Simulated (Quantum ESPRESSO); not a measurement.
Crystal: VF2.

```
V F
1.0
     3.02223    0.00000    0.00000
    -1.51111    2.61733    0.00000
     0.00000    0.00000    4.87548
V F
1 2
Direct
  0.00000 0.00000 0.00000
  0.33333 0.66667 0.25200
  0.66667 0.33333 0.74800
```

The cell comes from a database or a generator and needn't be the stable form of this composition.

Program: Quantum ESPRESSO 7.5. Alike in all runs: task single point; level PBE+U; potentials or basis JTH 2.0 PBE; spin collinear, ferromagnetic start; cell as given; k mesh 4 × 4 × 2; cutoff (eV) 490; smearing gaussian 0.05 eV; the mesh is coarse, so values aren't converged.

Order these runs on this cell by their band gap on the k mesh, lowest first.
A. U V d U = 3 eV
B. U V d U = 6 eV
C. U V d U = 5 eV
D. U V d U = 4 eV
E. U V d U = 1 eV

E (1.24 eV), A (2.16 eV), D (2.60 eV), C (3.04 eV), B (3.47 eV).

Caveats: all runs use coarse meshes; forces of over 1 eV/Å show positions far from the minimum, so gaps and moduli don't describe the material at rest (some runs).

A k mesh can miss the band edges.

Run times: 5 timed runs behind this (PBE+U single point; inputs of 3 atoms) took 19 to 22 s of wall time each (median 21 s), on one thread of Intel Xeon Platinum 8259CL (Skylake/Cascade Lake). Launch command: `OMP_NUM_THREADS=1 pw.x -in pw.in > pw.out`. The hosts were shared, so the times are rough.
